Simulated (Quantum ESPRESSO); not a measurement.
Set up this calculation in Quantum ESPRESSO 7.5, as the native input.

```yaml
Task: single point
Functional: RPBE
Potentials_or_basis: PseudoDojo 0.4.1 SR PBEsol standard
Cutoff: 1143 eV
Density_cutoff: 4572 eV
k_mesh: 6 × 6 × 4
Occupations: gaussian, width 0.05 eV
Spin: collinear spin, antiferromagnetic start
Starting_moments: "[2.0, -2.0, 0.0, 0.0] μB"
Hubbard_terms: Ti d U = 3 eV
Hubbard_projectors: ortho-atomic
Double: 0
Start_of_the_occupations: atomic
Moments_locked: none
Magnetic_state_asked_for: afm
Formal_shell_electrons: 1 d2, 2 d2
SCF_threshold: 1.6e-07 Ry
Most_SCF_iterations: 100
Mixing_ndim: 20
Mixing_beta: 0.7
```

TiO:

```
CELL_PARAMETERS angstrom
3.48870 0.00000 0.00000
-1.74435 3.02130 0.00000
0.00000 0.00000 5.71369
ATOMIC_POSITIONS crystal
Ti 0.66667 0.33333 0.00000
Ti 0.33333 0.66667 0.50000
O 0.66667 0.33333 0.62520
O 0.33333 0.66667 0.12520
```

The cell comes from a database or a generator and needn't be the stable form of this composition.

One way to write it, as run:

pw.in

```
&CONTROL
  calculation = 'scf'
  prefix = 'pwscf'
  outdir = './tmp'
  pseudo_dir = './pseudo'
  tprnfor = .true.
  tstress = .true.
  disk_io = 'nowf'
/
&SYSTEM
  ibrav = 0
  nat = 4
  ntyp = 3
  ecutwfc = 84
  nbnd = 29
  input_dft = 'rpbe'
  occupations = 'smearing'
  smearing = 'gaussian'
  degauss = 0.00367493
  nspin = 2
  starting_magnetization(1) = 0.1667
  starting_magnetization(2) = -0.1667
  starting_magnetization(3) = 0
/
&ELECTRONS
  conv_thr = 1.6d-07
  electron_maxstep = 100
  mixing_beta = 0.7
  mixing_ndim = 20
/
ATOMIC_SPECIES
Ti1   47.8670 Ti.upf
Ti2   47.8670 Ti.upf
O     15.9990 O.upf
CELL_PARAMETERS angstrom
   3.4887019800    0.0000000000    0.0000000000
  -1.7443509900    3.0213045400    0.0000000000
   0.0000000000    0.0000000000    5.7136883500
ATOMIC_POSITIONS crystal
Ti1    0.6666666667    0.3333333333    0.0000000000
Ti2    0.3333333333    0.6666666667    0.5000000000
O      0.6666666667    0.3333333333    0.6252000000
O      0.3333333333    0.6666666667    0.1252000000
K_POINTS automatic
6 6 4 0 0 0
HUBBARD {ortho-atomic}
U Ti1-3d 3.0
U Ti2-3d 3.0
```

Potentials or basis: PseudoDojo 0.4.1 SR PBEsol standard.

The run is started by

```bash
$ OMP_NUM_THREADS=1 mpirun -n 2 pw.x -nk 2 -in pw.in > pw.out
```

Results of the run:

The pressure is 2.2 GPa, the largest force is 0.169 eV/Å and the band gap on the k mesh is none (metal or under the smearing width). The net moment is 0.00 μB per cell, the absolute moment is 3.86 μB per cell and the site moments are Ti +1.35, -1.35; O -0.01, +0.01 μB. The valence electrons inside the program's atomic spheres are Ti 9.24; O 5.84.

Caveat: the k mesh is coarse; the potentials were made for another functional, which shifts forces and pressure.

Wall time 7 min on 2 MPI ranks on Intel(R) Xeon(R) Platinum 8259CL CPU @ 2.50GHz (Skylake/Cascade Lake), on a shared host, peak memory 0.5 GiB a rank.
